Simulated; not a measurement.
## Orderings of SiGe2C3 on the wurtzite lattice

Level of theory: DFT PBE, scalar-relativistic, plane waves, PAW. All cells share a 420 eV cutoff and Γ-centred k meshes spaced at most about 0.3 Å⁻¹ (2π included). No spin polarisation.

Temperature and zero-point effects are left out. Each row is a relaxed arrangement of Si and Ge on shared sites of the wurtzite type. The column n gives the unlike atoms among the 12 nearest shared sites, averaged over those sites; energies count from the lowest row.

```
row       space group    source  atoms  n (of 12)  V (Å³/atom)  gap on mesh (eV)  ΔE (meV/atom)
  1  P6_3mc (No. 186)  invented     12       4.00        11.63              2.10              ?
  2    P3m1 (No. 156)  invented     12       4.00        11.63              2.21            7.2
  3      R3 (No. 146)  invented     12       6.00        11.62              2.37            0.0
```

The cell of row 1:

```xyz
12
Lattice="3.1955 0.0000 0.0000 -1.5977 2.7673 0.0000 0.0000 0.0000 15.7790" Properties=species:S:1:pos:R:3 pbc="T T T"
Si    0.0000    1.8449    7.8973
Si    1.5977    0.9224    0.0079
Ge    0.0000    1.8449    2.6005
Ge    0.0000    1.8449   13.1730
Ge    1.5977    0.9224    5.2836
Ge    1.5977    0.9224   10.4899
C     0.0000    1.8449    4.5988
C     0.0000    1.8449    9.7965
C     0.0000    1.8449   15.1879
C     1.5977    0.9224    1.9070
C     1.5977    0.9224    7.2984
C     1.5977    0.9224   12.4883
```

**Question.** Estimate the missing energy, and say where the row ranks.

**Answer.** 7.1 meV/atom, above row 3 and level, within the noise, with row 2. The energy falls with n on the whole, though n alone doesn't fix it. Row 1: Si has 4 C at 1.90–1.94 Å; Ge on its first site has 4 C at 1.97–2.00 Å; around Ge on its second site lie 4 C at 1.97–2.01 Å; C on its first site has 4 Ge at 1.97–2.00 Å; 2 more sites not described.

Kohn–Sham gaps at this level usually fall short of measured ones. Only small cells were tried; in real samples the shared sites are often disordered. Some types were kept out of the candidates beforehand, so the set may lack a known form.

Timing: 3 of the runs behind this (PBE cell relaxation; inputs of 12 atoms) took 4.4 to 4.6 min of wall time each, on one thread of Intel Xeon at 2.5 GHz (Skylake/Cascade Lake). Launch command: `dft run input.yaml --threads 1 --pin off --max-ram 2560MiB --backend cpu --events-out ev --progress --plain --runs-dir out`. The hosts were shared, and the program was a development build.
